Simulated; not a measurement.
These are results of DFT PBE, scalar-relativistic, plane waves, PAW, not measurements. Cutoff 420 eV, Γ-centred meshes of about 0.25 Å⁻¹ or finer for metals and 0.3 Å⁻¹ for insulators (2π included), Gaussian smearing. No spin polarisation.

Temperature and zero-point effects are left out.

Two relaxed structures of LaAl3N2:

A. Space group Fmm2 (No. 42), orthorhombic, a = 5.522 Å, b = 6.184 Å, c = 11.744 Å. La has 4 N at 2.62 Å, 2 Al at 3.03 Å, 6 Al at 3.31–3.36 Å, 4 La at 4.15 Å and 4 Al at 4.15 Å; Al on a site of symmetry mm2 has 4 N at 2.10 Å, 2 Al at 2.55 Å, 2 La at 3.03 Å and 2 La at 3.34 Å; Al on a site of symmetry m has 2 N at 2.02 Å, 2 Al at 2.55–2.56 Å, 2 Al at 2.81 Å and 2 La at 3.31–3.36 Å; N has 4 Al at 2.02–2.10 Å and 2 La at 2.62 Å.

B. Space group R-3m (No. 166), trigonal, a = 4.913 Å, c = 13.284 Å. La has 6 N at 2.87 Å, 8 Al at 3.02–3.17 Å and 6 Al at 3.60 Å; Al on a site of symmetry -3m has 2 N at 1.80 Å, 6 Al at 2.95 Å and 6 La at 3.60 Å; around Al on a site of symmetry 3m lie 1 N at 1.82 Å, 3 Al at 2.95 Å, 3 N at 3.01 Å, 4 La at 3.02–3.17 Å and 3 Al at 3.26 Å; N is surrounded by 2 Al at 1.80–1.82 Å and 3 La at 2.87 Å.

**Question.** Which is lower in energy, and by how much?

**Answer.** B is lower, by 22 meV/atom. A has space group Fmm2 (No. 42), 16.7 Å³/atom and no gap on its mesh; B has space group R-3m (No. 166), 15.4 Å³/atom and no gap. Counting N atoms around Al and La (those within 1.25 times the shortest such distance or 1.15 times the sum of covalent radii, 1.27 where that leaves under three; a slash parts the counts of unlike sites), A has La 4, Al 2/4 and B has La 6, Al 1/2. The denser one is the lower, and pressure would at first widen the difference. Both come from trial cells of a structure search, whose lowest cell (I4mm, 16.0 Å³/atom) lies 49 meV/atom below the lower of the two.

The k mesh leaves some 4 meV/atom of noise in the energy of each metallic cell. Cells relaxed within their symmetry can be saddle points. Some types were kept out of the candidates beforehand, so the set may lack a known form.

Cost: 3 of the runs behind this (PBE cell relaxation; inputs of 6 atoms) needed 2.7 to 5.2 min of wall time each, on one thread of Arm Neoverse V2. Launch command: `dft run input.yaml --threads 1 --pin off --max-ram 2560MiB --backend cpu --events-out ev --progress --plain --runs-dir out`. The hosts were shared, and the program was a development build.
